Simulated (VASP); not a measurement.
Slab: Ni5C2, a slab with vacuum.

```
Ni C
1.0
     2.49200    0.00000    0.00000
    -1.24600    2.15814    0.00000
     0.00000    0.00000   23.48600
Ni C
5 2
Direct
  0.00000 0.00000 0.27676
  0.33333 0.66667 0.36337
  0.66667 0.33333 0.44997
  0.00000 0.00000 0.53657
  0.33333 0.66667 0.62318
  0.33333 0.66667 0.72324
  0.66667 0.33333 0.72324
```

The cell was built by a generator and needn't be a form met in nature.

Base run:

* Program: VASP 6.6.1
* Functional: optB86b-vdW
* Potentials or basis: VASP PAW PBE potentials, release 64 (Ni, C)
* Cutoff: 520 eV
* k mesh: 12 × 12 × 1
* Occupations: fermi-dirac, width 0.05 eV
* Spin: collinear spin, ferromagnetic start
* Starting moments: [1.0, 1.0, 1.0, 1.0, 1.0, 0.0, 0.0] μB

Its results: band gap on the k mesh none (metal or under the smearing width); net moment 3.27 μB per cell; site moments Ni +0.68, +0.69, +0.66, +0.67, +0.60; C -0.01, +0.02 μB; largest force 0.315 eV/Å.

Q: The run is repeated on the same cell with these changes: functional from optB86b-vdW to optB88-vdW. What comes out?

A: Band gap on the k mesh none (metal or under the smearing width); net moment 3.14 μB per cell; site moments Ni +0.65, +0.67, +0.64, +0.58; C -0.01, +0.02 μB; largest force 0.188 eV/Å.

Caveats: the PAW data sets were made with another functional, which shifts forces and pressure a little.

Wall-clock times with 7 atoms in the input: optB86b-vdW single point, 9.9 min; optB88-vdW single point, 16 min. They ran on one MPI rank of Intel Xeon 6975P-C (Granite Rapids). Launch command: `mpirun -np 1 vasp_std > vasp.out`. This isn't a like-for-like benchmark. The hosts were shared with other jobs.
